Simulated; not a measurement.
Method: DFT PBE, scalar-relativistic, plane waves, PAW. Settings: cutoff 420 eV, Γ-centred meshes spaced at most about 0.3 Å⁻¹, and about 0.25 Å⁻¹ or finer for metals (2π included), Gaussian smearing. Spin is collinear in cells that carry moments; the others ran without spin or lost their moments.

Each guess is relaxed in cell and atoms at zero pressure, on a coarse mesh first where it starts far from rest and then on a converged one. The steps can't lower the symmetry of the start, but it can rise. Energies are static (0 K, no zero-point motion).

Two unrelaxed guesses for HfZrS₃:

A.

Space group Pm-3m (No. 221). a = 4.748 Å, b = 4.748 Å, c = 4.748 Å, α = 90.00°, β = 90.00°, γ = 90.00°
```
atom  site  symmetry       x       y       z
  Zr    1b      m-3m  0.5000  0.5000  0.5000
  Hf    1a      m-3m  0.0000  0.0000  0.0000
   S    3d    4/mm.m  0.5000  0.0000  0.0000
```

B.

Space group R3m:H (No. 160). a = 6.602 Å, b = 6.602 Å, c = 8.121 Å, α = 90.00°, β = 90.00°, γ = 120.00°
| atom | site | symmetry | x | y | z |
| --- | --- | --- | --- | --- | --- |
| Zr | 3a | 3m | 0.3333 | 0.6667 | 0.1849 |
| Hf | 3a | 3m | 0.3333 | 0.6667 | 0.6755 |
| S | 9b | .m | 0.4998 | 0.9997 | 0.0170 |

Question: Which guess leads to the lower structure, and by how much?

Answer: B ends lower, by 0.42 eV/atom. A: Pm-3m at 21.4 Å³/atom → Pm-3m (cubic perovskite type) at 23.0 Å³/atom; B: R3m at 20.4 Å³/atom → R3m at 27.0 Å³/atom. Counting S atoms around Hf and Zr (those within 1.25 times the shortest such distance or 1.15 times the sum of covalent radii; the shortest distance is added where it is long for a bond), the end of A has Hf 6, Zr 12 from 3.4 Å and the end of B has Hf 3, Zr 6. End of A. Conventional cell: a = 4.860 Å. Hf has 6 S at 2.43 Å; Zr is surrounded by 12 S at 3.44 Å; S is surrounded by 2 Hf at 2.43 Å, 4 Zr at 3.44 Å and 8 S at 3.44 Å. End of B. Conventional cell: a = 6.965 Å, c = 9.656 Å. Zr has 6 S at 2.57–2.58 Å and 1 Hf at 2.89 Å; around Hf lie 3 S at 2.41 Å and 1 Zr at 2.89 Å; S has 1 Hf at 2.41 Å and 2 Zr at 2.57–2.58 Å.

Ends held by symmetry can be saddle points. Spin–orbit coupling, which can matter for Hf, is left out. Another magnetic order may lie lower.
